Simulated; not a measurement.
The cell is Al₂InSb₃ as one 6-atom ordering (P3m1) on the zincblende lattice; cell and atoms were relaxed with r2SCAN. It is trigonal, P3m1 (No. 156); conventional cell a = 4.456 Å, c = 10.912 Å, 31.28 Å³ an atom. Around Al lie 4 Sb at 2.66–2.71 Å; around Al lie 4 Sb at 2.68–2.71 Å; around In lie 4 Sb at 2.78–2.83 Å; around Sb lie 4 Al at 2.68–2.71 Å; around Sb lie 3 Al at 2.71 Å and 1 In at 2.83 Å; around Sb lie 1 Al at 2.66 Å and 3 In at 2.78 Å.

```
Al In Sb
1.0
     4.45638    0.00000    0.00000
    -2.22819    3.85934    0.00000
     0.00000    0.00000   10.91217
Al In Sb
2 1 3
Cartesian
  0.0000 0.0000 -0.0592
  2.2282 1.2864 7.3241
  0.0000 2.5729 3.6545
  2.2282 1.2864 10.0042
  0.0000 2.5729 6.4835
  0.0000 0.0000 2.6013
```

3 runs of a plane-wave code on this cell differ in the functional (and in the settings that go with it). Levels are in eV from each run's valence top; v1 is the last filled band, c1 the first empty one.

Run A, mean stress +1.3 GPa (compression positive):
```
point     v2     v1    c1    c2
    Γ   0.00   0.00  0.63  0.87
    M  -1.60  -1.27  1.09  1.24
    K  -1.68  -1.65  1.52  1.86
```

Run B, mean stress -0.3 GPa (compression positive):
```
point     v2     v1    c1    c2
    Γ   0.00   0.00  1.94  2.07
    M  -1.78  -1.42  2.22  2.38
    K  -1.88  -1.83  2.72  3.05
```

Run C, mean stress -0.2 GPa (compression positive):
```
point     v2     v1    c1    c2
    Γ   0.00   0.00  1.35  1.46
    M  -1.73  -1.38  1.60  1.76
    K  -1.83  -1.79  2.10  2.43
```

Problem. Match the runs to PBE, HSE06, PBE0.

Solution. A is PBE, B is PBE0, C is HSE06. In order of the gap: PBE 0.63, HSE06 1.35, PBE0 1.94 eV.

No spin polarisation and no zero-point or thermal motion; the cell was built from a prototype and may be hypothetical.

Spin-orbit coupling is left out, which matters wherever the heavy atoms make up the band edges.

The stress of a hybrid is loosely converged in these runs.

The meshes of the hybrids are coarse, so their gaps aren't converged to the digits shown.

Wall-clock times with 6 atoms in the input: PBE band structure, 5.2 s; PBE relaxation, 8 s; r2SCAN relaxation, 17 s; PBE0 single point, 1.7 min; HSE06 single point, 1.7 min. They ran on 4 threads of Intel Xeon Platinum 8488C (Sapphire Rapids). Launch command: `dft run input.yaml --threads 4 --pin off --max-ram 6451MiB --backend cpu --events-out ev --progress --plain --runs-dir out`. This isn't a like-for-like benchmark. The hosts were shared, and the program was a development build.
